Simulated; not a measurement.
All numbers below come from DFT PBE, scalar-relativistic, plane waves, PAW. All cells share a 420 eV cutoff and Γ-centred k meshes spaced at most about 0.3 Å⁻¹ (2π included). No spin polarisation.

Each guess is relaxed in cell and atoms at zero pressure, on a coarse mesh first where it starts far from rest and then on a converged one. The steps can't lower the symmetry of the start, but it can rise. Energies are static (0 K, no zero-point motion).

Two unrelaxed guesses for PbS:

A.

```xyz
6
Lattice="4.3391 0.0000 0.0000 -2.1696 3.7578 0.0000 0.0000 0.0000 7.0930" Properties=species:S:1:pos:R:3 pbc="T T T"
Pb   -1.1146    3.1487    4.7287
Pb    0.0000    1.2181    2.3643
Pb    1.1146    3.1487    0.0000
S     3.2842    0.6091    4.7287
S     2.1696    2.5397    2.3643
S     1.0549    0.6091    0.0000
```

B.

```xyz
4
Lattice="-1.7411 1.7411 5.8915 1.7411 -1.7411 5.8915 1.7411 1.7411 -5.8915" Properties=species:S:1:pos:R:3 pbc="T T T"
Pb    0.0000    0.0000    6.3864
Pb    1.7411    0.0000    3.4407
S     0.0000    0.0000   11.2882
S     0.0000    1.7411    2.4509
```

Task: Where do they end, and which end is lower?

Result: B ends lower, by 125 meV/atom. A: P3_212 at 19.3 Å³/atom → P3_212 at 30.5 Å³/atom; B: I4_1md at 17.9 Å³/atom → I4_1md at 27.2 Å³/atom. Counting S atoms around Pb (those within 1.25 times the shortest such distance or 1.15 times the sum of covalent radii; the shortest distance is added where it is long for a bond), the end of A has Pb 5 and the end of B has Pb 6 from 3.0 Å. End of A. Conventional cell: a = 4.983 Å, c = 8.497 Å. Pb has 3 S at 2.80–2.92 Å and 2 S at 3.16 Å; S is surrounded by 3 Pb at 2.80–2.92 Å and 2 Pb at 3.16 Å. End of B. Conventional cell: a = 3.868 Å, c = 14.561 Å. Pb is surrounded by 6 S at 2.99–3.10 Å; S has 6 Pb at 2.99–3.10 Å.

Ends held by symmetry can be saddle points. Neither end is the lowest form computed: that has the rock salt type, space group Fm-3m (No. 225), is reached from a measured cell (COD) and lies 130 meV/atom below the better end. Spin–orbit coupling, which can matter for Pb, is left out. Some candidate types were left out of the draw beforehand, so a known form may be missing.
